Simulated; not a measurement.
A free-standing 2H monolayer of SnO2, relaxed with r2SCAN. In-plane lattice: a = 3.062 Å, b = 3.062 Å, γ = 120.0°; thickness between the outer nuclei 2.41 Å. Around Sn lie 6 O at 2.14 Å; around O lie 3 Sn at 2.14 Å.

```cif
data_structure
_symmetry_space_group_name_H-M 'P 1'
_symmetry_Int_Tables_number 1
_cell_length_a 3.0621
_cell_length_b 3.0621
_cell_length_c 28.8864
_cell_angle_alpha 90.000
_cell_angle_beta 90.000
_cell_angle_gamma 120.000
_cell_volume 234.57
loop_
_atom_site_label
_atom_site_type_symbol
_atom_site_fract_x
_atom_site_fract_y
_atom_site_fract_z
_atom_site_occupancy
Sn1 Sn 0.33333 0.66667 0.31157 1
O1 O 0.66667 0.33333 0.35337 1
O2 O 0.66667 0.33333 0.26976 1
```
Periodic in the plane only; c spans the vacuum.

4 runs of a plane-wave code on this cell differ in the functional (and in the settings that go with it). Levels are in eV from each run's valence top; v1 is the last filled band, c1 the first empty one.

Run A, mean stress 0.0 N/m (compression positive):
```
point     v2     v1    c1    c2
    Γ  -0.88  -0.72  1.04  6.65
    M  -1.04  -0.07  4.61  5.18
    K  -2.05   0.00  5.56  5.69
```

Run B, mean stress -0.8 N/m (compression positive):
```
point     v2     v1    c1    c2
    Γ  -0.74  -0.74  1.97  7.57
    M  -0.93  -0.07  5.67  6.29
    K  -2.01   0.00  6.60  6.93
```

Run C, mean stress -1.7 N/m (compression positive):
```
point     v2     v1    c1    c2
    Γ  -0.90  -0.73  0.57  5.73
    M  -1.06  -0.07  3.83  4.51
    K  -2.06   0.00  4.87  4.89
```

Run D, mean stress +3.2 N/m (compression positive):
```
point     v2     v1    c1    c2
    Γ  -0.88  -0.72  0.67  5.89
    M  -1.04  -0.07  4.01  4.61
    K  -2.02   0.00  4.97  5.05
```

Q: Match the runs to LDA, PBE, r2SCAN, HSE06.

A: A is r2SCAN, B is HSE06, C is LDA, D is PBE. In order of the gap: LDA 0.57, PBE 0.67, r2SCAN 1.04, HSE06 1.97 eV. The stress vanishes for r2SCAN, which relaxed the cell.

These are computed values for a spin-unpolarised cell that may be hypothetical; none is a measurement.

No spin-orbit coupling is included; it can move band edges with weight on the heavy atoms by tenths of an eV.

The program warns that its thresholds are loose for a hybrid's stress.

The meshes of the hybrids are coarse, so their gaps aren't converged to the digits shown.

Wall-clock times with 3 atoms in the input: LDA single point, 10 s on one thread; PBE band structure, 13 s on one thread; r2SCAN relaxation, 20 s on one NVIDIA H100 GPU, with one thread; r2SCAN single point, 22 s on one thread; PBE relaxation, 23 s on one NVIDIA H100 GPU, with one thread; HSE06 single point, 47 s on one NVIDIA H100 GPU, with one thread. They ran on one thread of AMD EPYC 7R13 (Zen 3), plus one NVIDIA H100 GPU for 3 of the runs. The times give a sense of scale, and aren't a controlled comparison. The hosts were shared, and the program was a development build.
